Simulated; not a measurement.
Two free-standing sheets computed with a plane-wave code: Hf2CO2 (MXene monolayer, relaxed with r2SCAN, a = 3.259 Å); ZnF2 (1T monolayer, relaxed with r2SCAN, a = 3.117 Å). Levels count from the vacuum; they are Kohn-Sham or hybrid levels of free sheets, without interface dipoles, strain from stacking or quasiparticle shifts. Computed values alone, no measurements; non-magnetic cells, some hypothetical.

```csv
level,Hf2CO2 valence top (eV),Hf2CO2 conduction bottom (eV),ZnF2 valence top (eV),ZnF2 conduction bottom (eV)
PBE,-5.21,-4.22,-8.87,-4.21
r2SCAN,-5.43,-4.15,-9.32,-3.91
HSE06,-5.75,-4.00,-10.71,-3.54
PBE0,-6.09,-3.67,-11.12,-3.19
```

Problem. Work out the band offsets of the pair with HSE06.

Solution. Valence offset: -5.75 − (-10.71) = 4.96 eV, with Hf2CO2 on top. Conduction offset: |-4.00 − (-3.54)| = 0.46 eV, with Hf2CO2 lower.

Problem. Which type of alignment is that, and where do carriers collect?

Solution. Type I: both edges of Hf2CO2 lie inside the gap of ZnF2, so electrons and holes collect in Hf2CO2. All levels in the table give this type.

Problem. What is the lattice mismatch?

Solution. (3.117 − 3.259)/3.259 = -4.4 %, so a stack forms a moiré pattern or strains both layers.

Problem. Do the edges of ZnF2 straddle the water redox levels at pH 0, −4.44 and −5.67 eV?

Solution. The conduction bottom, -3.54 eV, lies 0.90 eV above H⁺/H₂, and the valence top, -10.71 eV, 5.04 eV below O₂/H₂O: yes, before overpotentials and solvation.

No spin-orbit coupling is included; it can move band edges with weight on the heavy atoms by tenths of an eV.

The meshes of the hybrids are coarse, so their gaps aren't converged to the digits shown.

Cost: 12 timed runs behind this (inputs of 3 to 5 atoms) took 3.4 to 44 s of wall time each (median 14 s), on 2 threads of AMD EPYC 7R13 (Zen 3), plus one NVIDIA H100 GPU for 8 of the runs. For example: PBE band structure (2 runs), 3.4 to 9.8 s each on 2 threads; HSE06 single point (2 runs), 21 to 44 s each on one NVIDIA H100 GPU, with 2 threads. This isn't a like-for-like benchmark. The hosts were shared, and the program was a development build.
